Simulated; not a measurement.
## Structure search: one Hf₂TiO₅ candidate

Computed with an electronic-structure code, DFT PBE, scalar-relativistic, plane waves, PAW. Cutoff 420 eV, Gaussian smearing, Γ-centred meshes. Cell and atoms relax first on a coarse mesh, the cell is then made exact in the group found at 0.06 to 0.08 Å, and last on a converged mesh; the steps can't lower the symmetry of their start. Collinear spin, starting moments Ti 1.0 μB.

Recipe of this trial structure of Hf₂TiO₅: random cell by space group and Wyckoff sites (P6/mmm, No. 191). Its size is a rough estimate.

```cif
data_structure
_symmetry_space_group_name_H-M 'P 1'
_symmetry_Int_Tables_number 1
_cell_length_a 5.4641
_cell_length_b 5.4641
_cell_length_c 3.7746
_cell_angle_alpha 90.000
_cell_angle_beta 90.000
_cell_angle_gamma 120.000
_cell_volume 97.60
loop_
_atom_site_label
_atom_site_type_symbol
_atom_site_fract_x
_atom_site_fract_y
_atom_site_fract_z
_atom_site_occupancy
Hf1 Hf 0.33333 0.66667 0.50000 1
Hf2 Hf 0.66667 0.33333 0.50000 1
Ti1 Ti 0.00000 0.00000 0.00000 1
O1 O 0.33333 0.66667 0.00000 1
O2 O 0.66667 0.33333 0.00000 1
O3 O 0.50000 0.00000 0.50000 1
O4 O 0.00000 0.50000 0.50000 1
O5 O 0.50000 0.50000 0.50000 1
```

Energies over the elements count from the elements' standard structures at the same level (O₂ as a molecule), with no fitted energy shifts.

Problem. Which structure results?

Solution. The symmetry stays P6/mmm (No. 191). The volume per atom grows by 70.7 %, from 12.2 to 20.8 Å³. The shortest distance goes from 1.58 Å (Hf–O) to 1.97 Å (Hf–O). The ratio c/a of the conventional cell changes by a factor of 0.88. Conventional cell: a = 6.827 Å, c = 4.128 Å. Around Hf lie 5 O at 1.97–2.06 Å; Ti has 18 O at 3.94–3.99 Å and 2 Ti at 4.13 Å; O on a site of symmetry -6m2 is surrounded by 2 Hf at 2.06 Å, 6 O at 2.85 Å, 3 O at 3.94 Å, 3 Ti at 3.94 Å and 2 O at 4.13 Å; around O on a site of symmetry mmm lie 2 Hf at 1.97 Å, 4 O at 2.85 Å, 4 O at 3.41 Å and 4 Ti at 3.99 Å.

```
Hf Ti O
1.0
     6.82671    0.00000    0.00000
    -3.41336    5.91211    0.00000
     0.00000    0.00000    4.12783
Hf Ti O
2 1 5
Direct
  0.33333 0.66667 0.50000
  0.66667 0.33333 0.50000
  0.00000 0.00000 0.00000
  0.33333 0.66667 0.00000
  0.66667 0.33333 0.00000
  0.50000 0.00000 0.50000
  0.00000 0.50000 0.50000
  0.50000 0.50000 0.50000
```

Problem. How does it come out in energy, and is it a metal?

Solution.

| Property | Result |
| --- | --- |
| Formation energy | −1.89 eV/atom |
| Gap on the 6×6×8 mesh of the 8-atom cell | 0 eV (a metal) |
| Net moment per atom | 0.25 μB |
| Moment by site | Ti 2.5; O -0.2 (×2) μB |

The last run used collinear spin and Gaussian smearing of 0.10 eV. Spin–orbit coupling, which can matter for Hf, is left out. In such compounds of Ti a zero gap at this level may well be an artefact, since no Hubbard U is applied. The magnetic state reached may not be the lowest. A structure relaxed within its symmetry needn't be a true minimum. Another cell of the same search, in Pm, lies 0.65 eV/atom lower, so this cell isn't the stable form at this level. Site moments count only spheres around the atoms; the net moment includes the space between them.

Time and hardware: 3 of the runs behind this (PBE cell relaxation; inputs of 8 atoms) took 2.3 to 9.4 min of wall time each, on one thread of Intel Xeon Platinum 8259CL (Skylake/Cascade Lake). Launch command: `dft run input.yaml --threads 1 --pin off --max-ram 2560MiB --backend cpu --events-out ev --progress --plain --runs-dir out`. The hosts were shared with other jobs. The program was a development build.
